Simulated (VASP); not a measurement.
**AlGaN2 (ordered alloy on zincblende lattice): gaps by functional in VASP**

```
CELL_PARAMETERS angstrom
1.56772 0.90513 5.12016
-1.56772 0.90513 5.12016
0.00000 -1.81025 5.12016
ATOMIC_POSITIONS crystal
Al 0.00026 0.00026 0.00026
Ga 0.49980 0.49980 0.49980
N 0.37234 0.37234 0.37234
N 0.87760 0.87760 0.87760
```

All runs share this cell. Band v is the last that the valence electrons fill when counted band by band, and c is the next. A negative gap between them is a band overlap, as in a metal.

| level | gap (eV) | least direct gap (eV) | pressure (GPa) |
| --- | --- | --- | --- |
| PBE | 2.72 | 2.72 | 5.3 |
| LDA | 2.76 | 2.76 | -3.9 |
| PBEsol | 2.68 | 2.68 | 0.4 |

Time and hardware: 3 timed runs behind this (inputs of 4 atoms) took 4.5 to 4.8 min of wall time each, on one MPI rank of Intel Xeon Platinum 8488C. The hosts were shared with other jobs, which can slow a run.
